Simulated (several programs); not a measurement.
## SnFBr (Janus 1T monolayer) from semi-empirical methods to plane-wave DFT

SnFBr as a Janus 1T monolayer, relaxed with r2SCAN in the unnamed code, was computed with several methods. The sheet's in-plane cell has a = 4.061 Å, b = 4.061 Å (γ = 120.0°), and its outermost atoms lie 2.45 Å apart along the normal. Sn is surrounded by 3 F at 2.43 Å and 3 Br at 2.97 Å; F is surrounded by 3 Sn at 2.43 Å; Br is surrounded by 3 Sn at 2.97 Å. The calculation is spin-unpolarised, and the structure need not be a phase that has been made.

```cif
data_structure
_symmetry_space_group_name_H-M 'P 1'
_symmetry_Int_Tables_number 1
_cell_length_a 4.0614
_cell_length_b 4.0614
_cell_length_c 29.0826
_cell_angle_alpha 90.000
_cell_angle_beta 90.000
_cell_angle_gamma 120.000
_cell_volume 415.45
loop_
_atom_site_label
_atom_site_type_symbol
_atom_site_fract_x
_atom_site_fract_y
_atom_site_fract_z
_atom_site_occupancy
Sn1 Sn 0.00000 0.00000 0.32314 1
F1 F 0.33333 0.66667 0.34471 1
Br1 Br 0.66667 0.33333 0.26054 1
```
Periodic in the plane only; c spans the vacuum.

Gaps and times are for a single point on this cell. Times are rough, from shared hosts (Arm Neoverse V2; Intel Xeon Processor @ 2.50GHz), and each method has its own mesh and cell size. PM6 (MOPAC), PM7 (MOPAC), GFN1-xTB (tblite), GFN2-xTB (tblite) treat a cluster of cells at its zone centre, which samples few k points: where these miss a band edge, the gap comes out too large for that reason alone. Gaps from k meshes are read at a limited set of points (mesh, symmetry points, PBE's band edges), so each method's own least gap may be somewhat smaller. xTB and the PM methods were fitted mostly to molecules, and can miss a solid's gap by electronvolts. Minimal bases can be far off for gaps. Times of the plane-wave rungs are withheld (a dash), since they come from other jobs, hosts and meshes; the meshes of hybrids and Hartree-Fock don't converge their gaps to the digits shown. GLLB-SC's gap includes the derivative discontinuity. d marks a direct gap, i an indirect one (no mark: not told apart), a dash a value that wasn't computed or didn't pass its checks.

```
                          method              kind  gap (eV)  atoms computed  processor time
                     PM7 (MOPAC)    semi-empirical      7.40         cluster               –
                     PM6 (MOPAC)    semi-empirical      6.54         cluster               –
               GFN1-xTB (tblite)     tight binding      4.84         cluster               –
               GFN2-xTB (tblite)     tight binding      4.36         cluster               –
          PBE/single zeta (GPAW)       small basis    2.28 i               3               –
light PBE (260 eV, its own mesh)  light plane-wave    2.79 i               3           4.1 s
                             PBE         semilocal    2.75 i               3               –
                             LDA         semilocal    2.68 i               3               –
                          r2SCAN         semilocal    3.08 i               3               –
                  GLLB-SC (GPAW)   model potential      4.76               3               –
                         PBE+SOC         semilocal    2.66 i               3               –
                         r2SCANh            hybrid    3.67 i               3               –
                           HSE06            hybrid    3.63 i               3               –
                            PBE0            hybrid    4.34 i               3               –
```

Against HSE06 (3.63 eV) the nearest gap at the points sampled is that of r2SCANh (+0.04 eV) and the farthest that of PM7 (MOPAC) (+3.77 eV). HSE06 is only a yardstick of convenience, and nearness to it can be luck.

Only the rows marked +SOC include spin-orbit coupling.
